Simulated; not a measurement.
These are results of an electronic-structure code, DFT PBE, scalar-relativistic, plane waves, PAW, not measurements. Settings: cutoff 420 eV, Γ-centred meshes spaced at most about 0.3 Å⁻¹, and about 0.25 Å⁻¹ or finer for metals (2π included), Gaussian smearing. Cells run with spin keep no moment; the others have no spin polarisation.

Each guess is relaxed in cell and atoms at zero pressure, on a coarse mesh first where it starts far from rest and then on a converged one. The steps can't lower the symmetry of the start, but it can rise. Energies are static (0 K, no zero-point motion).

Two unrelaxed guesses for Ag3SnSe:

A.

```xyz
5
Lattice="4.5534 0.0000 0.0000 0.0000 4.7002 0.0000 0.0000 0.0000 4.9482" Properties=species:S:1:pos:R:3 pbc="T T T"
Ag    0.0000    2.3501    2.4741
Ag    2.2767    2.3501    0.0000
Ag    2.2767    0.0000    2.4741
Sn    2.2767    2.3501    2.4741
Se    0.0000    0.0000    0.0000
```

B.

```xyz
5
Lattice="5.1402 0.0000 0.0000 -2.5701 4.4515 0.0000 0.0000 0.0000 6.1969" Properties=species:S:1:pos:R:3 pbc="T T T"
Ag    2.5701    0.0000    3.0985
Ag   -1.2850    2.2258    3.0985
Ag    1.2850    2.2258    3.0985
Sn    0.0000    0.0000    0.0000
Se    0.0000    0.0000    3.0985
```

Question: Which guess leads to the lower structure, and by how much?

Answer: B ends lower, by 258 meV/atom. A: Pmmm at 21.2 Å³/atom → Pm-3m (antiperovskite type) at 28.4 Å³/atom; B: P6/mmm at 28.4 Å³/atom → P6/mmm at 31.4 Å³/atom. Counting Ag or Sn atoms around Se (for each partner element, those within 1.25 times its shortest distance or 1.15 times the sum of covalent radii, where it is the nearest in units of that sum or under 1.3; the shortest distance is added where it exceeds 1.18 times the sum of covalent radii), the end of A has Se 12 from 3.7 Å and the end of B has Se 8. End of A. Conventional cell: a = 5.220 Å. Around Ag lie 2 Sn at 2.61 Å, 4 Se at 3.69 Å and 8 Ag at 3.69 Å; Sn has 6 Ag at 2.61 Å; Se has 12 Ag at 3.69 Å. End of B. Conventional cell: a = 5.604 Å, c = 5.771 Å. Ag has 4 Ag at 2.80 Å and 2 Se at 2.80 Å; around Sn lie 2 Se at 2.89 Å and 12 Ag at 4.02 Å; Se has 6 Ag at 2.80 Å and 2 Sn at 2.89 Å.

Ends held by symmetry can be saddle points. Neither end is the lowest form computed: that has space group P4mm (No. 99) and lies 0.38 eV/atom below the better end. Even the lowest of the cells shown lies +0.46 eV/atom against the elements. A magnetic state wasn't ruled out in cells without spin, among them P6/mmm. Some candidate types were left out of the draw beforehand, so a known form may be missing.
